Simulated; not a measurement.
An input:

```yaml
crystal:
  lattice:
    - [0.0, 2.7078365275, 2.7078365275]
    - [2.7078365275, 0.0, 2.7078365275]
    - [2.7078365275, 2.7078365275, 0.0]
  atoms:
    - { symbol: Mo, position: [0.125, 0.125, 0.125] }
    - { symbol: Mo, position: [0.875, 0.875, 0.875] }
hamiltonian:
  xc: r2scan
  pseudopotentials:
    kind: paw
    paw:
      Mo: "pseudopotentials/Mo.paw"
basis:
  ecutwfc: 500
  fft_grid_basis: typed
kpoints:
  mp_grid: { grid: [11, 11, 11], shift: [0, 0, 0] }
magnetization:
  spin_polarized: false
scf:
  occupations: { method: fermi_dirac, width: 0.1 }
  lower_state_search: "off"
output:
  stress: true
```

Output

```
Engine: dft, x86_64-unknown-linux-gnu
Pseudopotentials: kind: paw
Pseudopotential: Mo, paw, valence charge 14, recommended cutoff 500 eV (meta_gga) 
Functional definition: r2SCAN
  parameter k0 = 0.174
  parameter k1 = 0.065
  parameter a1 = 4.9479
  exchange = r2scan_x(k0 = k0, k1 = k1, a1 = a1)
  correlation = r2scan_c
Crystal: 2 atoms, lattice volume = 39.710 Å³
Basis set: ecut = 500 eV, 965 PW (Γ), exchange–correlation on 120×120×120 points (64 copies of the dense FFT grid, shifted against one another)
Bands: 18, of which v1, the nominal top of the filled ones, is band 14 counted from 1 (13 counted from 0)
Symmetry: 48 space group operations
Space group: Fd-3m (ITA 227), of the structure as read, at distance tolerance 3.4e-5 Å
k-points: 56 of 1331
Non-local potential: Mo, projectors of the file, l = 0: 3, l = 1: 2, l = 2: 2, l = 3: 1
PAW form: soft (Blöchl's): semilocal exchange-correlation on the pseudo side does not see the compensation charge
PAW frozen core: Mo, regenerated for the run's functional (the file was generated under x = pbe(κ = 0.804, μ = 0.2195149727645171), c = pbe(β = 0.06672455060314922))
PAW one-centre angular grid: Mo, 590 points (default); XC on 160 Gauss nodes
Initial density: superposition of atomic densities (neutral atoms: chi_scale 0, normalization atom), corrected by the library's trained network
Initial wavefunctions: pseudopotential atomic-orbital guess
Functional: x = r2scan, c = r2scan; τ floored in thin density (d = 2e-4 eV/Å³)
SCF iter   1: F=-9930.260749 eV  HF=-9930.250136 eV  |F-HF|=1.06e-2  |Δ(HF+E_count)|=         —  Δρ=1.02e-2  dr2=1.39e-2  dr2_τ=3.59e-2  ethr=1.77e-3  ⟨swp⟩=5.1  Hψ=4847  notcnv=0
SCF iter   2: F=-9930.262334 eV  HF=-9930.261780 eV  |F-HF|=5.53e-4  |Δ(HF+E_count)|=   1.16e-2  Δρ=5.89e-3  dr2=6.06e-3  dr2_τ=2.99e-4  ethr=4.98e-5  ⟨swp⟩=1.6  Hψ=1775  notcnv=0
SCF iter   3: F=-9930.262921 eV  HF=-9930.262656 eV  |F-HF|=2.65e-4  |Δ(HF+E_count)|=   8.76e-4  Δρ=9.75e-4  dr2=2.83e-4  dr2_τ=1.12e-4  ethr=2.16e-5  ⟨swp⟩=2.4  Hψ=1738  notcnv=0
SCF iter   4: F=-9930.262957 eV  HF=-9930.262946 eV  |F-HF|=1.05e-5  |Δ(HF+E_count)|=   2.90e-4  Δρ=3.27e-4  dr2=6.06e-5  dr2_τ=3.06e-6  ethr=1.01e-6  ⟨swp⟩=2.2  Hψ=1673  notcnv=0
SCF iter   5: F=-9930.262975 eV  HF=-9930.262972 eV  |F-HF|=2.62e-6  |Δ(HF+E_count)|=   2.57e-5  Δρ=7.01e-5  dr2=2.09e-6  dr2_τ=1.60e-7  ethr=2.16e-7  ⟨swp⟩=2.0  Hψ=1365  notcnv=0
SCF iter   6: F=-9930.262976 eV  HF=-9930.262975 eV  |F-HF|=3.44e-7  |Δ(HF+E_count)|=   3.11e-6  Δρ=2.03e-5  dr2=9.33e-8  dr2_τ=1.49e-8  ethr=3.57e-10  ⟨swp⟩=3.3  Hψ=4225  notcnv=0
SCF 1 converged in 6 iterations: F = -9930.262976 eV  dr2 = 9.33e-8
SCF converged after 6 iterations
Free energy (F): -9930.262976 eV
Harris-Foulkes:  -9930.262975 eV  (|F-HF|=3.44e-7)
Internal energy: -9930.191950 eV  (E = F + TS)
E sigma→0 (E₀):  -9930.227463 eV
Entropy (-TS):   -0.071025 eV (-35.513 meV/atom)
Fermi energy:    15.379631 eV
--- Per-component energies (eV) ---
  E_band       = -270.628676
  E_kinetic    = 892.412420
  E_local      = -2347.027690  (includes V_loc(G=0)·N_el)
  E_nonlocal   = 297.586307
  E_hartree    = 830.347767
  E_xc         = -356.317435
  E_vxc        = -512.277434  (∫ρ·V_xc dr)
  E_paw        = -6439.468365  (= ΣΔE_a)
  E_vpaw       = -296.528718  (= ΣTr[D̂ρ^β])
  E_aug_tail   = 0.000009  (compensation charges beyond the density's cutoff)
  E_vtau       = 34.509094  (kinetic-family band-sum trace: ∫τ·v_τ [+ j·A + Jᵃ·Aᵃ] dr)
  E_ewald      = -2807.282555
  E_core_change = -0.442407  (= ΣΔE_core)
  E_smearing   = -0.071025  (= −TS)
  E_closure    = 0.000000  (closes the sum)
  Σ components = -9930.262976   (vs F -9930.262976, Δ=0.00e0)
--- Stress (GPa, compression-positive) ---
       18.347570      -0.000000      -0.000000
       -0.000000      18.347570       0.000000
        0.000000       0.000000      18.347570
  P = ⅓ Tr σ = 18.3476 GPa (183.476 kbar)
```

Launched by

```sh
dft run input.yaml --threads 1 --pin off --max-ram 3584MiB --backend cpu --events-out ev --progress --plain --runs-dir out
```

On 1 thread of Intel(R) Xeon(R) Platinum 8259CL CPU @ 2.50GHz (Skylake/Cascade Lake) (shared host) this took about 9.5 s of wall time and 7.7 s of CPU time.
